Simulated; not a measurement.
Method: DFT PBE, scalar-relativistic, plane waves, PAW. All cells share a 420 eV cutoff and Γ-centred k meshes spaced at most about 0.3 Å⁻¹ (about 0.25 or finer for metals, 2π included). No spin polarisation.

These are static total energies at zero pressure.

Question: Which of these relaxed structures of Sc2SiF2 is the lowest in energy?
1.

```
CELL_PARAMETERS angstrom
3.74705 0.00000 0.00000
-1.87353 3.24504 0.00000
0.00000 0.00000 6.38314
ATOMIC_POSITIONS crystal
Sc 0.33333 0.66667 0.24860
Sc 0.66667 0.33333 0.75140
Si 0.00000 0.00000 0.00000
F 0.33333 0.66667 0.60284
F 0.66667 0.33333 0.39716
```

2.

```
CELL_PARAMETERS angstrom
-1.72744 1.72744 6.03655
1.72744 -1.72744 6.03655
1.72744 1.72744 -6.03655
ATOMIC_POSITIONS crystal
Sc 0.36944 0.36944 0.00000
Sc 0.63056 0.63056 0.00000
Si 0.00000 0.00000 0.00000
F 0.75000 0.25000 0.50000
F 0.25000 0.75000 0.50000
```

3.

```
CELL_PARAMETERS angstrom
5.46095 0.00000 0.00000
0.00000 5.46095 0.00000
0.00000 0.00000 4.01189
ATOMIC_POSITIONS crystal
Sc 0.50000 0.00000 0.00000
Sc 0.00000 0.50000 0.00000
Si 0.00000 0.00000 0.00000
F 0.50000 0.00000 0.50000
F 0.00000 0.50000 0.50000
```

Answer: 2. The next of these, cell 1, lies 23 meV/atom higher. Forms: cell 2 I4/mmm; cell 1 P-3m1; cell 3 P4/mmm. All come from invented guesses.

The k mesh leaves some 4 meV/atom of noise in the energy of each metallic cell. Cells relaxed within their symmetry can be saddle points. Some structure types and database cells were kept out of the candidates from the start, so a known form may be missing.
